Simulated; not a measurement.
All numbers below come from DFT PBE, scalar-relativistic, plane waves, PAW, and for the lanthanide a 4f-in-core norm-conserving potential. All cells share a 660 eV cutoff and Γ-centred k meshes spaced at most about 0.3 Å⁻¹ (about 0.25 or finer for metals, 2π included). No spin polarisation in the final relaxations.

These are static total energies at zero pressure.

Two forms of NdS2 were relaxed alike.

A.

```xyz
3
Lattice="4.5172 0.0000 0.0000 -2.2586 3.9120 0.0000 0.0000 0.0000 3.5828" Properties=species:S:1:pos:R:3 pbc="T T T"
Nd    0.0000    0.0000    0.0000
S     0.0000    2.6080    1.7914
S     2.2586    1.3040    1.7914
```

B.

```xyz
6
Lattice="0.0000 3.9562 3.9562 3.9562 0.0000 3.9562 3.9562 3.9562 0.0000" Properties=species:S:1:pos:R:3 pbc="T T T"
Nd    5.9343    5.9343    5.9343
Nd    3.9562    3.9562    3.9562
S     0.9891    0.9891    0.9891
S     0.9891    2.9672    2.9672
S     2.9672    2.9672    0.9891
S     2.9672    0.9891    2.9672
```

Question: Which would you expect to be lower, and how large is the difference?

Answer: A is lower, by 0.81 eV/atom. A has space group P6/mmm (No. 191), 21.1 Å³/atom and no gap on its mesh; B has space group Fd-3m (No. 227), 20.6 Å³/atom and no gap. In A, around Nd lie 12 S at 3.16 Å and 2 Nd at 3.58 Å; around S lie 3 S at 2.61 Å and 6 Nd at 3.16 Å. In B, Nd is surrounded by 12 S at 3.28 Å and 4 Nd at 3.43 Å; S is surrounded by 6 S at 2.80 Å and 6 Nd at 3.28 Å. Both come from invented guesses. A third cell relaxed alike, in Fm-3m, lies 0.37 eV/atom below the lower of the two. The part of the Crystallography Open Database at hand lists NdS2 in space groups No. 129, 227; sharing a group (Fd-3m) doesn't make a cell the listed structure.

In P6/mmm an odd number of valence electrons (the lanthanide is held trivalent, its 4f shell in the core) allows no gap without spin; another valence of the lanthanide, a larger cell or a magnetic state could open one. Cells relaxed within their symmetry can be saddle points.

The lanthanide is trivalent by construction, without f bands, f moments or other valences.

Run times: 3 of the runs behind this (PBE cell relaxation; inputs of 3 to 6 atoms) needed 1.8 to 4.3 min of wall time each, on one thread of Intel Xeon at 2.5 GHz (Skylake/Cascade Lake). Launch command: `dft run input.yaml --threads 1 --pin off --max-ram 2560MiB --backend cpu --events-out ev --progress --plain --runs-dir out`. The hosts were shared, so the times are rough. The program was a development build.
